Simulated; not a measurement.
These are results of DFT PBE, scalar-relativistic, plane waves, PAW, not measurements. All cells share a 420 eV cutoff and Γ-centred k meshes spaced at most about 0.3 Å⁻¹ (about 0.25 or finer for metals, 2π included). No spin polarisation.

These are static total energies at zero pressure.

Two forms of Tl₃Te₂ were relaxed alike.

A.

```xyz
5
Lattice="5.4757 0.0000 0.0000 -2.7378 4.7421 0.0000 0.0000 0.0000 7.2798" Properties=species:S:1:pos:R:3 pbc="T T T"
Tl    0.0000    0.0000    0.0000
Tl    0.0000    3.1614    4.9093
Tl    2.7378    1.5807    2.3705
Te    0.0000    3.1614    1.6313
Te    2.7378    1.5807    5.6485
```

B.

```xyz
5
Lattice="6.0627 0.0000 0.0000 0.0000 6.0627 0.0000 0.0000 0.0000 6.0627" Properties=species:S:1:pos:R:3 pbc="T T T"
Tl    3.0314    0.0000    0.0000
Tl    0.0000    3.0314    0.0000
Tl    0.0000    0.0000    3.0314
Te    3.0314    3.0314    3.0314
Te    0.0000    0.0000    0.0000
```

Question: Which would you expect to be lower, and how large is the difference?

Answer: A is lower, by 0.37 eV/atom. A has the anti-La2O3 (A sesquioxide) type, space group P-3m1 (No. 164), 37.8 Å³/atom and no gap on its mesh; B has space group Pm-3m (No. 221), 44.6 Å³/atom and no gap. Counting Te atoms around Tl (those within 1.25 times the shortest such distance or 1.15 times the sum of covalent radii; a plus sign parts nearer from farther groups; the shortest distance is added where it is long for a bond; a slash parts the counts of unlike sites), A has Tl 4+1/6 from 3.6 Å and B has Tl 2. The denser one is the lower, and pressure would at first widen the difference. In A, Tl on a site of symmetry -3m has 6 Te at 3.56 Å and 6 Tl at 3.95 Å; around Tl on a site of symmetry 3m lie 4 Te at 3.25–3.28 Å, 6 Tl at 3.95–4.05 Å and 1 Te at 4.00 Å; Te has 4 Tl at 3.25–3.28 Å, 3 Tl at 3.56 Å and 1 Tl at 4.00 Å. In B, around Tl lie 2 Te at 3.03 Å, 4 Te at 4.29 Å and 8 Tl at 4.29 Å; Te on its first site has 12 Tl at 4.29 Å (long contacts); Te on its second site is surrounded by 6 Tl at 3.03 Å. Both come from invented guesses.

Spin–orbit coupling, which can matter for Te and Tl, is left out. In P-3m1, Pm-3m an odd number of electrons in the primitive cell allows no gap without spin; a larger cell or a magnetic state could open one. Cells relaxed within their symmetry can be saddle points.
